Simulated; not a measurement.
Is this Li₂H₅Ir structure stable?

The cell was found from a structure generator's guess, not taken from experiment.

Theory: DFT PBE, scalar-relativistic, plane waves, PAW. Settings of the last relaxation (8-atom cell): 420 eV, 6×10×10 k points, Gaussian smearing of 0.02 eV, no spin polarisation.

```
Li H Ir
1.0
     4.81023    0.00000    0.00000
     0.00000    1.54062    4.89974
     0.00000   -1.54062    4.89974
Li H Ir
2 5 1
Direct
  0.50000 0.76452 0.76452
  0.00000 0.54444 0.54444
  0.50000 0.46483 0.46483
  0.24235 0.92731 0.92731
  0.75765 0.92731 0.92731
  0.74455 0.16456 0.16456
  0.25544 0.16456 0.16456
  0.50000 0.04108 0.04108
```

Energies over the elements count from the elements' standard structures at the same level (H₂ as a molecule), with no fitted energy shifts.

**Question.** These tests were run: energy against the elements; random kick, then relaxation without symmetry; phonons at Γ; elastic tensor. What do they show?

**Answer.**

| test | result |
| --- | --- |
| energy against the elements | −0.365 eV/atom |
| random kick, then relaxation without symmetry | returns |
| phonons at Γ | lowest optical mode 169 cm⁻¹ |
| elastic tensor | least eigenvalue 2 GPa |

It fails none of these tests. Other phases of the system weren't compared here, so this isn't yet thermodynamic stability. Phonons away from Γ weren't computed.

Spin–orbit coupling, which can matter for Ir, is left out. With hydrogen, zero-point motion can shift formation energies by some tens of meV/atom. The kick test ran on a coarse mesh. The run for the phonons used a 6×12×12 k mesh. The run for the elastic tensor used a 6×12×12 k mesh.

Wall time of the runs, where recorded: PBE single point (8 atoms), 1.1 s; PBE cell relaxation (8 atoms), 7.7 s; PBE phonon run, 7.5 min; PBE elastic-constant run (8 atoms), 12 min. They ran on 4 threads of AMD EPYC 7R43 (Zen 3). Launch command: `dft run input.yaml --threads 4 --pin off --max-ram 8192MiB --backend cpu --events-out ev --progress --plain --runs-dir out`. This isn't a like-for-like benchmark. The hosts were shared, and the program was a development build.
